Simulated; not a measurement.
Level of theory: DFT PBE, scalar-relativistic, plane waves, PAW. Settings: cutoff 420 eV, Γ-centred meshes spaced at most about 0.3 Å⁻¹, and about 0.25 Å⁻¹ or finer for metals (2π included), Gaussian smearing. No spin polarisation.

All energies are static (0 K, no zero-point motion).

Two relaxed structures of Ti3Ge8Mo:

A.

```cif
data_structure
_symmetry_space_group_name_H-M 'P4/mmm'
_symmetry_Int_Tables_number 123
_cell_length_a 3.3482
_cell_length_b 3.3482
_cell_length_c 17.2118
_cell_angle_alpha 90.000
_cell_angle_beta 90.000
_cell_angle_gamma 90.000
_cell_volume 192.95
loop_
_atom_site_label
_atom_site_type_symbol
_atom_site_symmetry_multiplicity
_atom_site_Wyckoff_symbol
_atom_site_fract_x
_atom_site_fract_y
_atom_site_fract_z
_atom_site_occupancy
Ti1 Ti 1 a 0.00000 0.00000 0.00000 1
Ti2 Ti 2 h 0.50000 0.50000 0.25372 1
Ge1 Ge 2 g 0.00000 0.00000 0.33501 1
Ge2 Ge 2 h 0.50000 0.50000 0.57896 1
Ge3 Ge 2 g 0.00000 0.00000 0.83022 1
Ge4 Ge 2 h 0.50000 0.50000 0.08223 1
Mo1 Mo 1 b 0.00000 0.00000 0.50000 1
```

B.

```cif
data_structure
_symmetry_space_group_name_H-M 'Cmmm'
_symmetry_Int_Tables_number 65
_cell_length_a 6.8539
_cell_length_b 17.1413
_cell_length_c 3.2874
_cell_angle_alpha 90.000
_cell_angle_beta 90.000
_cell_angle_gamma 90.000
_cell_volume 386.21
loop_
_atom_site_label
_atom_site_type_symbol
_atom_site_symmetry_multiplicity
_atom_site_Wyckoff_symbol
_atom_site_fract_x
_atom_site_fract_y
_atom_site_fract_z
_atom_site_occupancy
Ti1 Ti 2 a 0.00000 0.00000 0.00000 1
Ti2 Ti 4 f 0.25000 0.25000 0.50000 1
Ge1 Ge 4 i 0.50000 0.16653 0.00000 1
Ge2 Ge 8 q 0.75522 0.42035 0.50000 1
Ge3 Ge 4 i 0.00000 0.16805 0.00000 1
Mo1 Mo 2 b 0.50000 0.00000 0.00000 1
```

Question: Which arrangement of the elements on these sites is preferred, and by what margin?

Answer: B is lower, by 11 meV/atom. The two share one framework of sites and differ in which element sits where. A has space group P4/mmm (No. 123), 16.1 Å³/atom and no gap on its mesh; B has space group Cmmm (No. 65), 16.1 Å³/atom and no gap. Counting Ge atoms around Mo and Ti (those within 1.25 times the shortest such distance or 1.15 times the sum of covalent radii), A and B both have Ti 10, Mo 10. Both come from invented guesses. The lowest form computed isn't among them: it has space group C222 (No. 21), 15.9 Å³/atom and lies 88 meV/atom below the best shown.

The k mesh leaves some 4 meV/atom of noise in the energy of each metallic cell. Cells relaxed within their symmetry can be saddle points.
